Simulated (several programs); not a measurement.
What each method gives for InGaP₂ (ordering on zincblende)

InGaP₂ as one 8-atom ordering (P-4m2) on the zincblende lattice, relaxed with r2SCAN in the unnamed code, was computed with several methods. It is tetragonal, P-4m2 (No. 115); conventional cell a = 4.005 Å, c = 11.425 Å, 22.91 Å³ an atom. Ga is surrounded by 4 P at 2.39–2.40 Å; P is surrounded by 4 Ga at 2.40 Å; P is surrounded by 2 Ga at 2.39 Å and 2 In at 2.53 Å; In is surrounded by 4 P at 2.53 Å; P is surrounded by 4 In at 2.53 Å. All values are calculated for a non-magnetic cell, which may be hypothetical.

Space group P-4m2 (No. 115). a = 4.005 Å, b = 4.005 Å, c = 11.425 Å, α = 90.00°, β = 90.00°, γ = 90.00°
```
atom  site  symmetry       x       y       z
  Ga    2g      2mm.  0.5000  0.0000  0.8847
   P    1b      -4m2  0.5000  0.5000  0.0000
   P    2e      2mm.  0.0000  0.0000  0.2295
  In    2g      2mm.  0.5000  0.0000  0.3653
   P    1c      -4m2  0.5000  0.5000  0.5000
```

Gaps and times are for a single point on this cell; volume and bulk modulus come from each method's own relaxation or energy curve at fixed shape, which is too stiff where a cell has free coordinates or axes. Times are rough, from shared hosts (Arm Neoverse V2), and each method has its own mesh and cell size. A double dagger marks a value from a curve with shape and coordinates held. PM7 (MOPAC): levels, charges or heat of formation failed a check of plausibility, so no values are given. PM6 (MOPAC), PM7 (MOPAC), GFN2-xTB (tblite) treat a cluster of cells at its zone centre, which samples few k points: where these miss a band edge, the gap comes out too large for that reason alone. Gaps from k meshes are read at a limited set of points (mesh, symmetry points, PBE's band edges), so each method's own least gap may be somewhat smaller. xTB and the PM methods were fitted mostly to molecules, and can miss a solid's gap by electronvolts. Minimal bases can be far off for gaps. Times of the plane-wave rungs are withheld (a dash), since they come from other jobs, hosts and meshes; the meshes of hybrids and Hartree-Fock don't converge their gaps to the digits shown. GLLB-SC's gap includes the derivative discontinuity. d marks a direct gap, i an indirect one (no mark: not told apart), a dash a value that wasn't computed or didn't pass its checks.

| method | kind | gap (eV) | own volume (Å³/atom) | bulk modulus (GPa) | atoms computed | processor time |
| --- | --- | --- | --- | --- | --- | --- |
| light PBE (260 eV, its own mesh) | light plane-wave | 0.98 d | – | – | 8 | 3 s |
| PM7 (MOPAC) | semi-empirical | – | – | – | cluster | – |
| GFN2-xTB (tblite) | tight binding | 1.28 | – | – | cluster | – |
| PM6 (MOPAC) | semi-empirical | 7.03 | – | – | cluster | – |
| PBE/SZV (CP2K) | small basis | 1.29 d | 24.70‡ | 67‡ | 8 | – |
| PBE | semilocal | 0.98 d | 23.56 | 67‡ | 8 | – |
| r2SCAN | semilocal | 1.43 d | 22.91 | 77‡ | 8 | – |
| PBE/DZVP (CP2K) | small basis | 0.94 d | 23.73‡ | 67‡ | 8 | – |
| GLLB-SC (GPAW) | model potential | 1.87 | – | – | 8 | – |
| PBE+SOC | semilocal | 0.95 d | – | – | 8 | – |
| HSE06 | hybrid | 1.84 d | – | – | 8 | – |
| PBE0 | hybrid | 2.48 d | – | – | 8 | – |

Against HSE06 (1.84 eV) the nearest gap at the points sampled is that of GLLB-SC (GPAW) (+0.03 eV) and the farthest that of PM6 (MOPAC) (+5.19 eV). HSE06 is only a yardstick of convenience, and nearness to it can be luck.

Volumes against r2SCAN's: PBE +2.8 %.

Runs without a result: GFN1-xTB (tblite) (single point).

Only the rows marked +SOC include spin-orbit coupling.
